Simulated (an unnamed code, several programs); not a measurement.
Zn₂TeS as one 4-atom ordering (R3m) on the zincblende lattice, relaxed with r2SCAN in the unnamed code (plane waves, PAW): it is trigonal, R3m (No. 160); conventional cell a = 4.077 Å, c = 19.970 Å, 23.96 Å³ an atom. S has 4 Zn at 2.32–2.44 Å; Te has 4 Zn at 2.57–2.64 Å; Zn has 3 S at 2.44 Å and 1 Te at 2.64 Å; Zn has 1 S at 2.32 Å and 3 Te at 2.57 Å. The cell was then scaled with its shape and fractional coordinates held, which makes it stiffer than a relaxed compression. The cell comes from a prototype generator: it can be a known phase or a hypothetical one. Spin polarisation is off.

| V (Å³/atom) | E (meV/atom) |
| --- | --- |
| 22.521 | 18.45 |
| 23.239 | 4.35 |
| 23.958 | 0.00 |
| 25.396 | 14.91 |

Q: Pass a cubic E = c₀ + c₁u + c₂u² + c₃u³, with u = V − 23.779 Å³, through these points.

A: c₀ = 0.25, c₁ = -2.866, c₂ = 8.417, c₃ = -0.6414 (meV and Å³).

Q: Where is the minimum, and what bulk modulus follows?

A: dE/du = 0 at u = +0.174, so V₀ = 23.95 Å³. B = V₀ d²E/dV² = 23.95 × (2c₂ + 6c₃u) = 23.95 × 16.166 = 387 meV/Å³, and 1 meV/Å³ is 0.16022 GPa: 62 GPa. A third-order Birch-Murnaghan fit to all five points gives 23.96 Å³ and 61 GPa.

Q: Predict the energy and the pressure at the withheld volume, 24.677 Å³.

A: With u = +0.898: E ≈ 4.00 meV and P = −dE/dV ≈ -1.71 GPa. The run gives 3.94 meV and, from its stress, -1.70 GPa.

Run times: 5 of the runs behind this (r2SCAN single point; inputs of 4 atoms) needed 9.4 to 12 s of wall time each (median 10 s), on 2 threads of AMD EPYC 7R43 (Zen 3). Launch command: `dft run input.yaml --threads 2 --pin off --max-ram 2764MiB --backend cpu --events-out ev --progress --plain --runs-dir out`. The hosts were shared with other jobs. The unnamed code was a development build.
